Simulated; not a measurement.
Molecular dynamics on a 2×2×1 supercell (16 atoms) of AlBP₂ (ordering on zincblende), relaxed with r2SCAN. Forces come from r2SCAN: Langevin thermostat and barostat (NPT), 800 K, steps of 3 fs. Classical nuclei, no spin polarisation; a few dozen steps show the first response, not equilibrium. The structure comes from a prototype and may be hypothetical.

```yaml
crystal:
  lattice:
    - [6.9842221671, 0.0, 0.0]
    - [0.0, 6.9842221671, 0.0]
    - [0.0, 0.0, 5.2135754173]
  atoms:
    - { symbol: B, position: [0.0, 0.0, 0.0] }
    - { symbol: P, position: [0.0, 0.25, 0.2091361165] }
    - { symbol: Al, position: [0.25, 0.25, 0.5] }
    - { symbol: P, position: [0.25, 0.0, 0.7908638835] }
    - { symbol: B, position: [0.0, 0.5, 0.0] }
    - { symbol: P, position: [0.0, 0.75, 0.2091361165] }
    - { symbol: Al, position: [0.25, 0.75, 0.5] }
    - { symbol: P, position: [0.25, 0.5, 0.7908638835] }
    - { symbol: B, position: [0.5, 0.0, 0.0] }
    - { symbol: P, position: [0.5, 0.25, 0.2091361165] }
    - { symbol: Al, position: [0.75, 0.25, 0.5] }
    - { symbol: P, position: [0.75, 0.0, 0.7908638835] }
    - { symbol: B, position: [0.5, 0.5, 0.0] }
    - { symbol: P, position: [0.5, 0.75, 0.2091361165] }
    - { symbol: Al, position: [0.75, 0.75, 0.5] }
    - { symbol: P, position: [0.75, 0.5, 0.7908638835] }
kpoints:
  mp_grid: { grid: [2, 2, 4] }
hamiltonian:
  xc: r2scan
scf:
  occupations: { method: fermi_dirac, width: 0.069 }
md:
  ensemble: npt_langevin
  temperature: 800
  timestep: 3.0
  n_steps: 20
  initial_velocities: maxwell_boltzmann
  seed: 3139
```

Run as `dft run input.yaml --threads 4 --pin off --max-ram 3686MiB --backend cpu --events-out ev --progress --plain --runs-dir out`. Wall time 2.2 min on 4 threads of Arm Neoverse V2 (shared host); peak host memory 1.1 GiB.

```tsv
step	t (fs)	T (K)	free energy F from step 0 (meV/atom)	kinetic energy (meV/atom)	pressure (GPa)	volume (Å³/atom)	largest force (eV/Å)
0	0	750	0.0	96.9	0.98	15.89	0.02
1	3	731	5.5	94.4	1.10	15.90	0.89
2	6	629	20.2	81.2	1.27	15.90	1.71
3	9	495	39.6	64.0	1.42	15.91	2.42
4	12	416	56.8	53.7	1.46	15.93	2.94
5	15	370	66.0	47.8	1.33	15.95	3.07
6	18	394	68.3	51.0	1.09	15.98	2.91
7	21	408	67.2	52.7	0.71	16.01	2.60
8	24	375	65.4	48.5	0.24	16.04	2.20
9	27	403	64.1	52.1	-0.14	16.07	1.83
10	30	417	64.9	54.0	-0.46	16.10	1.98
11	33	507	69.0	65.5	-0.63	16.12	1.99
12	36	458	76.4	59.3	-0.87	16.14	2.18
13	39	431	86.5	55.7	-0.98	16.16	2.50
14	42	377	96.0	48.7	-1.06	16.17	2.73
15	45	358	101.9	46.2	-1.14	16.18	2.74
16	48	352	103.0	45.6	-1.27	16.20	2.60
17	51	422	98.9	54.5	-1.36	16.20	2.81
18	54	523	90.2	67.7	-1.45	16.21	2.82
19	57	576	81.0	74.5	-1.59	16.22	2.53
20	60	645	74.1	83.3	-1.66	16.23	2.01
```

The temperature starts at 750 K, is lowest at step 16 (352 K, 48 fs) and ends at 645 K. The atoms start on their lattice sites with kinetic energy alone, so much of it first passes into potential energy.

Positions (Å) and forces (eV/Å) at step 20:
```
cell (Å): 7.033 0.000 0.000; 0.000 7.033 0.000; 0.000 0.000 5.250
B   -0.024   0.058   0.104    -0.061  -0.776  -0.082
P   -0.142   1.803   1.157     1.340  -0.324  -0.096
Al   1.706   1.570   2.679    -0.604   1.452  -1.249
P    1.796   0.062   4.290    -0.097  -1.404   0.399
B    0.105   3.549   0.021    -1.326   0.068   0.972
P   -0.043   5.291   1.220     0.093   0.215   0.062
Al   1.815   5.356   2.717    -0.793  -0.527  -0.615
P    1.630   3.450   4.070     1.730   0.111   0.415
B    3.578  -0.096  -0.014     0.137   0.057   0.233
P    3.484   1.623   1.175    -0.039  -0.176   0.053
Al   5.223   1.742   2.751    -0.055   0.608  -0.226
P    5.348  -0.086   4.092    -0.666   0.063   0.968
B    3.452   3.333   0.081     0.071   0.001  -0.859
P    3.434   5.071   0.988    -0.014   1.202   1.587
Al   5.053   5.119   2.690     1.237   0.245  -0.841
P    5.329   3.511   4.317    -0.954  -0.815  -0.722
```
